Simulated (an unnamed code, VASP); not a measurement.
**Pd: VASP beside the unnamed code**

INCAR

```
PREC     = Accurate       # precision mode
ENCUT    = 600            # plane-wave cutoff, eV
EDIFF    = 1E-6           # SCF threshold, eV
ISMEAR   = 0              # smearing method
SIGMA    = 0.1            # smearing width, eV
LREAL    = F              # projectors in reciprocal space
LASPH    = T              # aspherical terms in the spheres
NELM     = 100            # most SCF steps
ALGO     = Normal         # electronic algorithm
ISIF     = 3              # what is computed and relaxed
LWAVE    = F              # write WAVECAR
LCHARG   = F              # write CHGCAR
GGA      = PS             # functional
IBRION   = 2              # ionic algorithm
NSW      = 90             # ionic steps
EDIFFG   = -0.04          # ionic threshold
```

Contents of KPOINTS:

```
regular mesh
0
Gamma
  6 6 6
```

File POSCAR:

```
Pd
1.0
    4.6208558455      0.0000000000      0.0000000000
   -2.3104279228      4.0017785495      0.0000000000
    0.0000000000      0.0000000000      2.8327855401
Pd
3
Direct
    0.0000000000      0.0000000000      0.0000000000
    0.3333333333      0.6666666667      0.5000000000
    0.6666666667      0.3333333333      0.5000000000
```

Input for the unnamed code:

```yaml
crystal:
  lattice:
    - [4.6208558455, 0.0, 0.0]
    - [-2.3104279228, 4.0017785495, 0.0]
    - [0.0, 0.0, 2.8327855401]
  atoms:
    - { symbol: Pd, position: [0.0, 0.0, 0.0] }
    - { symbol: Pd, position: [0.3333333333, 0.6666666667, 0.5] }
    - { symbol: Pd, position: [0.6666666667, 0.3333333333, 0.5] }
basis:
  ecutwfc: 420
kpoints:
  mp_grid: { grid: [6, 6, 6] }
hamiltonian:
  xc: pbesol
scf:
  occupations: { method: gaussian, width: 0.1 }
  lower_state_search: "off"
output:
  forces: true
  stress: true
  eigenvalues: true
relax:
  adjacent_minimum: "off"
  f_tol: 0.04
  max_steps: 70
  cell: { stress_tol: 0.4 }
```

Alike in both runs: task relaxation of cell and atoms; functional PBEsol; k mesh 6 × 6 × 6; occupations gaussian, width 0.1 eV; no spin polarisation.

|  | VASP | unnamed code |
| --- | --- | --- |
| version | VASP 6.6.1 | unnamed code |
| potentials or method | VASP PAW PBE potentials, release 64 (Pd) | scalar-relativistic, plane waves, PAW |
| plane-wave cutoff (eV) | 600 | 420 |
| valence electrons in the cell | 30 | 54 |

|  | VASP | unnamed code | unnamed code less VASP |
| --- | --- | --- | --- |
| gap on the k mesh at the Fermi level, each at its own relaxed structure (eV) | none | none | - |
| relaxed volume (Å³/atom) | 14.81 | 14.88 | +0.071 |
| relaxed cell length with the largest relative difference (Å) | 2.644 | 2.650 | +0.0056 |
| energy change over the relaxation (meV/atom) | -200 | -195 | +4.1 |

A gap of «none» marks a metal or a gap that the smearing closes. The two sets of potentials don't hold the same shells in valence.

Caveats: the k mesh is coarse (spacing up to 0.37 Å⁻¹), so the values aren't converged; the volume moved by over 15 % (VASP); the PAW data sets were made with another functional, which shifts forces and pressure a little (VASP).
